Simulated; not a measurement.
**Z2 indices of BaO$_{2}$ (computed with an electronic-structure code)**

Space group I4/mmm (No. 139), 3 atoms in the cell of the first input below: a = 4.335 Å, b = 4.335 Å, c = 4.335 Å, α = 128.13°, β = 128.13°, γ = 76.41°.

The volume is a measured one, the structure type a prototype's, with its volume kept and shape and atoms relaxed (pressure 2.9 GPa with this functional, without spin–orbit coupling). Functional: PBE.

Input:

```yaml
crystal:
  lattice:
    - [-1.8959929328, 1.8959929328, 3.406514072]
    - [1.8959929328, -1.8959929328, 3.406514072]
    - [1.8959929328, 1.8959929328, -3.406514072]
  atoms:
    - { symbol: Ba, position: [0.0, 0.0, 0.0] }
    - { symbol: O, position: [0.3909308133, 0.3909308133, 0.0] }
    - { symbol: O, position: [0.6090691867, 0.6090691867, 0.0] }
basis:
  ecutwfc: 420
  ecutrho_ratio: 4
kpoints:
  mp_grid: { grid: [8, 8, 8] }
hamiltonian:
  xc: pbe
scf:
  occupations: { method: gaussian, width: 0.05 }
output:
  forces: true
  stress: true
  eigenvalues: true
  populations: true
  topological_invariants: true
magnetization:
  noncollinear: true
  spin_orbit: true
```

```bash
dft run input.yaml --threads 4 --pin off --max-ram 9216MiB --backend cpu --events-out ev --progress --plain --runs-dir out
```

Time: 40 s on 4 threads of Arm Neoverse V1, on a shared host, peak memory 0.79 GiB.

Without spin–orbit coupling the gap on a 12×12×12 mesh is 2.30 eV. With it, in a separate run (self-consistent on 10×10×10, bands on 16×16×16), a gap of 2.29 eV parts the filled from the empty bands (a gap on a mesh is an upper bound, as the edges may lie between its points, so gaps on unlike meshes don't measure the coupling's effect alone). The indices are those of the lowest 22 bands, and their direct separation from the next band is open.

Odd-parity bands among them at the eight time-reversal-invariant momenta (inversion centre at 0.000 0.000 0.000):

| k | odd bands |
| --- | --- |
| 0.0 0.0 0.0 | 12 |
| 0.0 0.0 0.5 | 12 |
| 0.0 0.5 0.0 | 14 |
| 0.0 0.5 0.5 | 14 |
| 0.5 0.0 0.0 | 14 |
| 0.5 0.0 0.5 | 14 |
| 0.5 0.5 0.0 | 12 |
| 0.5 0.5 0.5 | 12 |

Problem. What are the Z2 indices by the rule of Fu and Kane?

Solution. Each Kramers pair counts once, so δ = (−1)^(odd bands / 2): +, +, −, −, −, −, +, +. The product of all eight gives ν0, the products over the planes k_i = 1/2 the weak indices: (0;000). The Wilson-loop planes give (0;000).

Problem. The cell is scaled in volume by 0.96 and 1.05 with the atoms carried along. Do the indices change?

Solution. No.

| volume ratio | pressure with spin–orbit coupling (GPa) | smallest direct separation sampled (eV) | at k | separation | Z2 |
| --- | --- | --- | --- | --- | --- |
| 0.96 | 7.0 | 2.224 | -0.50 -0.50 -0.50 | open | (0;000) |
| 1.00 | 2.9 | 2.290 | -0.50 -0.50 -0.50 | open | (0;000) |
| 1.05 | -1.2 | 2.360 | -0.50 -0.50 -0.50 | open | (0;000) |

Caveats: Kohn–Sham gaps are too small; Z2 indices don't see topology that rests on crystal symmetry, and an even number of inversions cancels; atoms feel forces of up to 0.38 eV/Å at volume ratio 0.96; atoms feel forces of up to 0.39 eV/Å at volume ratio 1.05; the cell shown stands at 2.9 GPa, so it isn't this functional's equilibrium.

The zero indices fit an ionic peroxide, with closed-shell Ba²⁺ and O₂²⁻ units whose antibonding π* levels are filled. The negative products at four momenta don't signal a band inversion. The inversion centre lies on Ba, while the peroxide unit is centred elsewhere in the cell, so its Bloch states pick up a sign at those momenta that exchanges even and odd parity. Because the unit contributes an odd number of filled Kramers pairs, δ changes sign there, just as it would for isolated ions.

The smallest sampled direct separation grows steadily with volume, from 2.224 to 2.360 eV, and so moves away from closure on expansion. Uniform scaling also stretches the O–O bond, which by itself should lower the empty σ* level relative to π*. The opposite trend suggests that weaker interaction between the ions, with narrower bands, outweighs this effect, probably with Ba 5d character in the lowest empty states. The scaling therefore doesn't give the gap's response to real pressure, under which the stiff O–O bond would change much less than the spacing between ions.
